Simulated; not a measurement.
# WTe2: the cell at several levels of theory

An exercise on one series of results from a longer session: the logs are not shown, and one member is left open.

The runs shown are made with an electronic-structure code. PAW datasets, plane waves, zero pressure. Spin-unpolarised throughout; all numbers are computed.

## The system as given

In-plane lattice: a = 4.045 Å, b = 4.045 Å, γ = 120.0°; thickness between the outer nuclei 3.95 Å. Around W lie 6 Te at 3.06 Å; around Te lie 3 W at 3.06 Å.

As a file:

```xyz
3
Lattice="4.0449 0.0000 0.0000 -2.0225 3.5030 0.0000 0.0000 0.0000 18.0000" Properties=species:S:1:pos:R:3 pbc="T T F"
W     0.0000    2.3353    9.0000
Te    2.0225    1.1677   10.9747
Te    2.0225    1.1677    7.0253
```
Periodic in the plane only; c spans the vacuum.

The first run:

File input.yaml:

```yaml
crystal:
  lattice:
    - [4.04490174, 0.0, 0.0]
    - [-2.02245087, 3.5029876627, 0.0]
    - [0.0, 0.0, 18.0]
  atoms:
    - { symbol: W, position: [0.3333333333, 0.6666666667, 0.5] }
    - { symbol: Te, position: [0.6666666667, 0.3333333333, 0.6097042467] }
    - { symbol: Te, position: [0.6666666667, 0.3333333333, 0.3902957533] }
  periodic: [true, true, false]
kpoints:
  mp_grid: { grid: [6, 6, 1] }
hamiltonian:
  xc: pbe
scf:
  occupations: { method: fermi_dirac, width: 0.02 }
relax:
  f_tol: 0.005
  cell: {}
```

Among the steps run: Relaxing with PBE; Relaxing with r2SCAN; PBEsol: cell and atoms; LDA: cell and atoms; Relaxation with HSE06.

One table of the session follows, with a row left open; its other results are not shown here.

```
 level  a (Å)  area (Å²/atom)
   PBE  3.558           3.655
r2SCAN  3.560           3.659
PBEsol  3.495           3.527
   LDA      ?               ?
 HSE06  3.519           3.575
```

Q: Estimate the row for LDA from the others.

**Answer.** a (Å): 3.472; area (Å²/atom): 3.479. In the column «a (Å)» it is the lowest.

The area runs from LDA (least) to r2SCAN (most), a spread of 5.2 %, or 2.6 % in length if all axes shared it alike. LDA's area lies 4.8 % below PBE's. The meshes differ: PBE 6×6×1, r2SCAN 12×12×1, PBEsol 12×12×1, LDA 12×12×1, HSE06 6×6×1.

To keep in mind: Warnings in the runs' records: band table not solved further, slab cell height set, xc potential rough in thin density.

Wall-clock times with 3 atoms in the input: r2SCAN relaxation, 9.7 s; LDA relaxation, 9.9 s; PBEsol relaxation, 12 s; PBE relaxation, 18 s; HSE06 relaxation, 1.9 min. They ran on one NVIDIA H100 GPU, with 2 threads of AMD EPYC 7R13 (Zen 3). Each time covers all that its run computed. The hosts were shared, so the times are rough. The program was a development build.
